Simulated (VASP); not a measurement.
In3Sb: relaxation of cell and atoms with PBE

The system is In3Sb.

```
In Sb
1.0
    -3.29583    3.29583    3.29583
     3.29583   -3.29583    3.29583
     3.29583    3.29583   -3.29583
In Sb
3 1
Direct
  0.00000 0.50000 0.50000
  0.50000 0.00000 0.50000
  0.50000 0.50000 0.00000
  0.00000 0.00000 0.00000
```

The cell was built by a generator and needn't be a form met in nature.

The cell isn't the ideal one: random cell by space group and Wyckoff sites (Im-3m, No. 229).

- Program: VASP 6.6.1
- Task: relaxation of cell and atoms
- Functional: PBE
- Potentials or basis: VASP PAW PBE potentials, release 64 (In_d, Sb)
- Cutoff: 600 eV
- k mesh: 4 × 4 × 4
- Occupations: gaussian, width 0.1 eV
- Spin: no spin polarisation
- Dipole correction: no
- Further INCAR settings: ALGO = Fast; EDIFF = 1e-06; IBRION = 2; EDIFFG = -0.04; NSW = 90; ISIF = 3

```
Relaxed volume                         : 29.22 Å³/atom
Relaxed cell                           : a = 5.335 Å, b = 5.335 Å, c = 5.335 Å, α = 109.47°, β = 109.47°, γ = 109.47°
Space group after relaxing (to 0.05 Å) : Im-3m (No. 229)
Energy gained by relaxing              : 113.9 meV/atom
Ionic steps                            : 3
Pressure after relaxing                : 0.1 GPa
Band gap on the k mesh                 : none (metal or under the smearing width)
```

The path:
```
step  energy change (eV)  largest force (eV/Å)  pressure (GPa)  volume (Å³)
   1              0.0000                0.0000           -4.45       143.20
   2             -0.4160                0.0000           -1.87       123.55
   3             -0.4556                0.0000            0.10       116.88
```

Final structure:
```xyz
4
Lattice="-3.0801 3.0801 3.0801 3.0801 -3.0801 3.0801 3.0801 3.0801 -3.0801" Properties=species:S:1:pos:R:3 pbc="T T T"
In    3.0801    0.0000    0.0000
In    0.0000    3.0801    0.0000
In    0.0000    0.0000    3.0801
Sb    0.0000    0.0000    0.0000
```

Levels at points of the mesh, in eV from the Fermi level:
| k point | band 20 | band 21 | band 22 | band 23 | band 24 | band 25 |
| --- | --- | --- | --- | --- | --- | --- |
| (0.00, 0.00, 0.00) | -2.61 | -2.23 | -2.23 | -0.94 | -0.94 | -0.94 |
| (0.50, 0.00, 0.00) | -3.02 | -1.68 | 0.06 | 0.82 | 1.32 | 1.49 |
| (0.50, 0.50, 0.50) | -4.36 | -4.36 | 0.68 | 0.68 | 0.68 | 0.83 |

It took 2.2 min on 1 thread of AMD EPYC 9R45 (Zen 5) (shared host), peak memory 0.31 GiB.

Caveat: the volume moved by over 15 % at a fixed basis, so the end points are rough. Spin-orbit coupling is left out, which matters for the levels of Sb.
